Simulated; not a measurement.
## AgCl: the change of pressure and energy less free atoms with volume per atom

Periodic Kohn-Sham DFT of a crystal at fixed atoms; pressure and stress are positive in compression; the energy is the free energy less that of spherical unpolarised free atoms; site moments are those in the method's own spheres, positive along +z. The results are calculated, by an electronic-structure code.

Cell of the first row (space group F-43m, No. 216):
```
cell vectors (Å)
   0.0000     2.9682     2.9682
   2.9682     0.0000     2.9682
   2.9682     2.9682     0.0000
atoms (fractions of the cell vectors)
Ag  0.00000  0.00000  0.00000
Cl  0.25000  0.25000  0.25000
```

Settings of every row: method all-electron LAPW; functional PBE; relativity scalar; k mesh 11x11x11; filling fermi-dirac; smearing width 0.03 eV; basis error target 1 meV/atom; nucleus gaussian.

Atom start moment: 0 on all atoms.

Limits: the cell comes from a prototype or a list of computed structures and needn't be the stable phase.

```
row  volume per atom (Å³)  pressure (GPa)  energy less free atoms (eV/atom)
  1                26.151           2.164                           -2.6997
  2                 27.25           0.648                           -2.7092
  3                27.806               ?                                 ?
  4                28.362          -0.557                           -2.7093
  5                29.474          -1.502                            -2.702
```

Question: what pressure and energy less free atoms should row 3 give?

Worked fit of pressure. Take u = (V_r/V)^(2/3) − 1 with V_r = 27.806 Å³ an atom, which is twice the finite (Eulerian) strain; such expansions in the strain, on which the Birch-Murnaghan equation of state is built, carry the rest volume and the bulk modulus. The shown rows have u = 0.04176, 0.01356, -0.01311, -0.03809. Least squares give pressure = 0.0086 + 45.336 × u + 149.83 × u² GPa; a straight line predicts inner rows, each left out in turn, worse (root mean square 0.15 against 0.0066 GPa). The rows lie off it by 0.001, -0.003, 0.003, -0.001. The pressure vanishes at u = -0.0002, or V = 27.81 Å³ an atom, and there the bulk modulus at fixed shape and fractions is B = −V dP/dV = (2/3)(1 + u) dP/du = 30.2 GPa. The withheld row has u = 0, so the fit gives 0.0086 + 45.336 × (0) + 149.83 × (0)² = 0.009 GPa.

The calculation gave 0.009 GPa. The fit meets it to the printed digit.

Worked fit of energy less free atoms. Take u = (V_r/V)^(2/3) − 1 with V_r = 27.806 Å³ an atom, which is twice the finite (Eulerian) strain; such expansions in the strain, on which the Birch-Murnaghan equation of state is built, carry the rest volume and the bulk modulus. The shown rows have u = 0.04176, 0.01356, -0.01311, -0.03809. Least squares give energy less free atoms = −2.71031 + 0.0065 × u + 5.913 × u² eV/atom; a straight line predicts inner rows, each left out in turn, worse (root mean square 0.006 against 0.00016 eV/atom). The rows lie off it by 0.0000, -0.0001, 0.0001, 0.0000. The withheld row has u = 0, so the fit gives −2.71031 + 0.0065 × (0) + 5.913 × (0)² = -2.7103 eV/atom.

The calculation gave -2.7103 eV/atom. The fit meets it to the printed digit.

Time and hardware: 5 timed runs behind this (inputs of 2 atoms) took 19 to 31 s of wall time each (median 19 s), on one thread of Arm Neoverse V2. Launch command: `dft run input.yaml --threads 1 --pin off --max-ram 2048MiB --backend cpu --events-out ev --progress --plain --runs-dir out`. The hosts were shared, and the program was a development build.
